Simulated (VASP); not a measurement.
# CaS: single point with HSE06

CaS:

```
CELL_PARAMETERS angstrom
0.00000 3.14270 3.14270
3.14270 0.00000 3.14270
3.14270 3.14270 0.00000
ATOMIC_POSITIONS crystal
Ca 0.00000 0.00000 0.00000
S 0.25000 0.25000 0.25000
```

The cell was built by a generator and needn't be a form met in nature.

* Program: VASP 6.6.1
* Task: single point
* Functional: HSE06
* Potentials or basis: VASP PAW PBE potentials, release 64 (Ca_sv, S)
* Cutoff: 520 eV
* k mesh: 4 × 4 × 4
* Occupations: gaussian, width 0.01 eV
* Spin: no spin polarisation
* Dipole correction: no
* Exchange at q = 0: truncated
* Grid for exact exchange (PRECFOCK): Normal
* Screening parameter: 0.2079 1/A
* Further INCAR settings: ALGO = Normal; EDIFF = 1e-07; NBANDS = 15

```json
{
  "Pressure": "0.3 GPa",
  "Band gap on the k mesh": "4.64 eV, indirect (least direct gap 4.76 eV)"
}
```

Levels at points of the mesh, in eV from the valence-band top:
```
           k point  band 4  band 5  band 6  band 7  band 8  band 9  band 10  band 11  band 12  band 13
(0.00, 0.00, 0.00)  -21.01  -10.98   -0.12   -0.12   -0.12    4.64     7.41     7.41     9.55     9.55
(0.50, 0.00, 0.00)  -21.02  -10.61   -1.24   -0.02   -0.02    6.79     7.46     7.46     7.60     8.55
(0.50, 0.50, 0.00)  -21.03  -10.50   -1.29   -0.02   -0.02    4.91     6.73     8.35     8.35     8.56
```

Wall time 8.9 min on 1 thread of Intel(R) Xeon(R) Platinum 8259CL CPU @ 2.50GHz (Skylake/Cascade Lake) (shared host), peak memory 0.31 GiB.

Caveat: the k mesh is coarse (spacing up to 0.43 Å⁻¹), so the values aren't converged, least of all with exact exchange; the PAW data sets were made with another functional, which shifts forces and pressure a little. A k mesh can miss the band edges.
